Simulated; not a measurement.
Structure optimisation: caesium, dhcp

These are results of an electronic-structure code, DFT, BLYP, plane waves (420 eV) with PAW, scalar-relativistic, not measurements. (PAW data from PBE, frozen cores regenerated.)

k-point mesh 7×7×2, Fermi-Dirac smearing 0.1 eV, no spin polarisation. Cell and atoms relax.

Starting structure:

```
CELL_PARAMETERS angstrom
5.38548 0.00000 0.00000
-2.69274 4.66396 0.00000
0.00000 0.00000 17.58896
ATOMIC_POSITIONS crystal
Cs 0.00000 0.00000 0.00000
Cs 0.00000 0.00000 0.50000
Cs 0.33333 0.66667 0.25000
Cs 0.66667 0.33333 0.75000
```

Question: The pressure at the start is 0.2 GPa. By how much does the volume change?

Answer: From 110.45 to 124.82 Å³ per atom, 13.0 %. The final cell has a = 5.604 Å, c = 18.354 Å (c/a = 3.275).

Question: How much energy does the relaxation gain?

Answer: 10.4 meV per atom.

The BLYP relaxation behind this (4 atoms in its input) took 29 s (wall time) on 2 threads (processor not recorded). The program was a development build.
